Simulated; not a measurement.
**Equation of state of beryllium, hcp**

These are results of DFT, LDA (PW92), plane waves (420 eV) with PAW, scalar-relativistic, not measurements. (PAW data from PBE, frozen cores regenerated.)

The cell is scaled uniformly from the relaxed one, with fractional coordinates and shape fixed. Energies are extrapolated to zero smearing, pressures are those at the given smearing. Magnetic state: spin not included.

```tsv
V (Å³/atom)	E − E₀ (meV/atom)	P (GPa)
6.645	53.3	20.75
6.947	22.2	12.56
7.249	5.2	5.71
7.551	0.0	-0.04
7.853	4.8	-4.87
8.155	18.0	-8.95
8.457	38.2	-12.39
```

Q: Fit a third-order Birch-Murnaghan equation.

A: V₀ = 7.55 Å³/atom, B₀ = 132 GPa, B₀′ = 3.3.

Cost: 7 timed runs behind this (inputs of 2 atoms) took 0.82 to 0.99 s of wall time each (median 0.87 s), on 4 threads (processor not recorded). The program was a development build.
